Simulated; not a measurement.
The calculation used an electronic-structure code, DFT PBE, scalar-relativistic, plane waves, PAW. Each cell gets a short relaxation within its symmetry: 420 eV, a coarse mesh through Γ, smearing of 0.2 eV, at most 16 steps to 0.08 eV/Å and 0.8 GPa. No spin polarisation. Energies are free energies per atom, good to about 0.1 eV/atom between metallic cells, end volumes are rough, and groups of ends are read at 0.1 Å.

Two trial cells of Sn3O2, not yet relaxed:

A.

```
CELL_PARAMETERS angstrom
7.30599 0.00000 0.00000
0.00000 7.30599 0.00000
0.00000 0.00000 4.26379
ATOMIC_POSITIONS crystal
Sn 0.87140 0.37140 0.50000
Sn 0.62860 0.87140 0.50000
Sn 0.12860 0.62860 0.50000
Sn 0.37140 0.12860 0.50000
Sn 0.50000 0.50000 0.50000
Sn 0.00000 0.00000 0.50000
O 0.67340 0.17340 0.00000
O 0.82660 0.67340 0.00000
O 0.32660 0.82660 0.00000
O 0.17340 0.32660 0.00000
```

B.

```
CELL_PARAMETERS angstrom
3.69105 0.00000 0.00000
-1.84553 3.19655 0.00000
0.00000 0.00000 16.27882
ATOMIC_POSITIONS crystal
Sn 0.33333 0.66667 0.97220
Sn 0.66667 0.33333 0.47220
Sn 0.33333 0.66667 0.52780
Sn 0.66667 0.33333 0.02780
Sn 0.33333 0.66667 0.75000
Sn 0.66667 0.33333 0.25000
O 0.33333 0.66667 0.13985
O 0.66667 0.33333 0.63985
O 0.33333 0.66667 0.36015
O 0.66667 0.33333 0.86015
```

**Question.** Compare their energies before and after the relaxation.

**Answer.** As given, A is lower by 0.56 eV/atom. Relaxed, B is lower by 0.19 eV/atom, so the order turns round. A goes from P4/mbm at 22.8 Å³/atom to P4/mbm at 22.5 Å³/atom and gains 0.73 eV/atom. B goes from P6_3/mmc at 19.2 Å³/atom to P6_3/mmc at 19.3 Å³/atom and gains 1.48 eV/atom. The closest pair in A goes from Sn–Sn at 2.66 Å to Sn–O at 2.09 Å. The closest pair in B goes from Sn–Sn at 2.32 Å to Sn–O at 2.28 Å. At the end: counting O atoms around Sn (those within 1.25 times the shortest such distance or 1.15 times the sum of covalent radii; the shortest distance is added where it is long for a bond; a slash parts the counts of unlike sites), A has Sn 2/8 from 3.4 Å and B has Sn 3/6 from 3.0 Å. The lowest end among all the guesses of this search lies 0.29 eV/atom under the better of the two.

Weakly bound directions are ill-defined at this level, which has no dispersion term (P6_3/mmc), and this can change margins and order among such cells.

Timing: of two of the runs behind this (PBE cell relaxation; inputs of 10 atoms), the shorter took 61 s of wall time and the longer 2.3 min, on one thread of Arm Neoverse V2. Launch command: `dft run input.yaml --threads 1 --pin off --max-ram 2560MiB --backend cpu --events-out ev --progress --plain --runs-dir out`. The hosts were shared with other jobs. The program was a development build.
